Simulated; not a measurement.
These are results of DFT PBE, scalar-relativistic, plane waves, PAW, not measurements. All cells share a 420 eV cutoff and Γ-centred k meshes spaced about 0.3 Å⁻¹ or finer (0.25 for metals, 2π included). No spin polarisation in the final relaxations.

These are static total energies at zero pressure. All come from trial cells, and lower structures may exist.

Problem. Order these relaxed structures of MgZrH4 by energy, lowest first, with the energy over the lowest of them.
1.

Space group Cmmm (No. 65). a = 5.710 Å, b = 5.816 Å, c = 3.455 Å, α = 90.00°, β = 90.00°, γ = 90.00°
| atom | site | symmetry | x | y | z |
| --- | --- | --- | --- | --- | --- |
| Mg | 2b | mmm | 0.5000 | 0.0000 | 0.0000 |
| Zr | 2d | mmm | 0.0000 | 0.0000 | 0.5000 |
| H | 4g | 2mm | 0.1746 | 0.0000 | 0.0000 |
| H | 4f | ..2/m | 0.2500 | 0.7500 | 0.5000 |

2.

Space group P3m1 (No. 156). a = 3.346 Å, b = 3.346 Å, c = 5.889 Å, α = 90.00°, β = 90.00°, γ = 120.00°
| atom | site | symmetry | x | y | z |
| --- | --- | --- | --- | --- | --- |
| Mg | 1a | 3m. | 0.0000 | 0.0000 | 0.2625 |
| Zr | 1c | 3m. | 0.6667 | 0.3333 | 0.7282 |
| H | 1a | 3m. | 0.0000 | 0.0000 | 0.5892 |
| H | 1b | 3m. | 0.3333 | 0.6667 | 0.8132 |
| H | 1c | 3m. | 0.6667 | 0.3333 | 0.3768 |
| H | 1a | 3m. | 0.0000 | 0.0000 | 0.9266 |

3.

Space group P4/mmm (No. 123). a = 3.306 Å, b = 3.306 Å, c = 4.908 Å, α = 90.00°, β = 90.00°, γ = 90.00°
```json
{"atom": "Mg", "site": "1a", "symmetry": "4/mmm", "x": "0.0000", "y": "0.0000", "z": "0.0000"}
{"atom": "Zr", "site": "1d", "symmetry": "4/mmm", "x": "0.5000", "y": "0.5000", "z": "0.5000"}
{"atom": "H", "site": "4i", "symmetry": "2mm.", "x": "0.5000", "y": "0.0000", "z": "0.2478"}
```

Solution. 3 (0 meV/atom), 1 (149 meV/atom), 2 (179 meV/atom). Forms: 3 P4/mmm; 1 Cmmm; 2 P3m1. Counting H atoms around Mg and Zr (those within 1.25 times the shortest such distance or 1.15 times the sum of covalent radii): cell 3 has Mg 8, Zr 8; cell 1 has Mg 2, Zr 8; cell 2 has Mg 5, Zr 10.

With hydrogen, zero-point motion can shift such differences by 10 meV/atom or more. With atoms moved at random, P4/mmm came back. Without a clear test, and held by symmetry: Cmmm and P3m1.

Some structure types and database cells were kept out of the candidates from the start, so a known form may be missing.

Time and hardware: 6 of the runs behind this (PBE cell relaxation; inputs of 6 atoms) needed 6 to 46 s of wall time each (median 16 s), on one thread of Intel Xeon 6975P-C (Granite Rapids). Launch command: `dft run input.yaml --threads 1 --pin off --max-ram 2560MiB --backend cpu --events-out ev --progress --plain --runs-dir out`. The hosts were shared, and the program was a development build.
